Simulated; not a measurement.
## Charge transition levels of F started in the widest void in cubic perovskite SrZrO3

Supercell of 41 atoms (a = 8.260 Å, b = 8.260 Å, c = 8.260 Å, α = 90.00°, β = 90.00°, γ = 90.00°), the single k point (¼, ¼, ¼) without its symmetry partners, the program with PAW and plane waves, without spin–orbit coupling. Each charge state was relaxed with PBEsol; where several starts ran, each row takes the lowest. The valence top and gap of the host come from its small cell on a dense mesh, with the band extrema sought between the mesh points, lined up by the mean potential. Energies hold the monopole and alignment terms (assumed dielectric constant 30) and put the Fermi level at the host's valence top.

PBEsol (host gap 3.31 eV):

| charge | energy less that of q = +1 (eV) | moment (μB) | nearest atoms to the placed atom or the middle of the vacant sites (Å) |
| --- | --- | --- | --- |
| +1 | 0.000 | 0.0 | Zr 2.23, Zr 2.24, Sr 2.53, O 2.68, O 2.82, O 2.83 |
| 0* | 1.524 | 1.0 | O 2.28, Zr 2.32, Sr 2.40, Zr 2.42, Sr 2.43, O 2.53 |
| −1 | 1.645 | 0 (no spin) | O 2.31, Sr 2.37, Zr 2.38, Zr 2.39, Sr 2.43, O 2.50 |

Task: Where do the PBEsol transition levels lie? A level (q/q′) is [E(q′) − E(q)]/(q − q′).

Result: Among the charges computed, from the valence top: (+1/−1) at 0.82 eV.

* the charge sits partly or wholly in a band of the host, so this cell can't place a level with this state, and a match or miss with it says little.

Semilocal functionals tend to spread a hole or an electron that a hybrid traps.

Each state relaxed from few starts and may have missed a lower structure; the structure can change with the charge, also beyond the atoms listed.

The ideal cubic host may itself distort around the defect, which enters these energies.

By PBEsol the host's top filled band at this k point lies 0.17 eV below the valence top and its lowest empty band 0.68 eV above the conduction edge. A charge in those bands shifts the levels by as much, and the point-charge term doesn't apply to it.

Time and hardware: 10 timed runs behind this needed 0.3 to 23 s of wall time each (median 2.6 s), on 2 to 8 threads of Arm Neoverse V2 (where recorded), plus one NVIDIA GB200 or GB300 GPU for 7 of the runs. For example: PBEsol single point (7 runs), 0.3 to 4 s each on 2 to 8 threads, plus one NVIDIA GB200 or GB300 GPU for 4 of the runs; PBEsol relaxation (2 runs, 41 atoms), 7 to 23 s each on one NVIDIA GB200 GPU, with 8 threads. The times give a sense of scale, and aren't a controlled comparison. Some machines were shared, and the program was a development build.
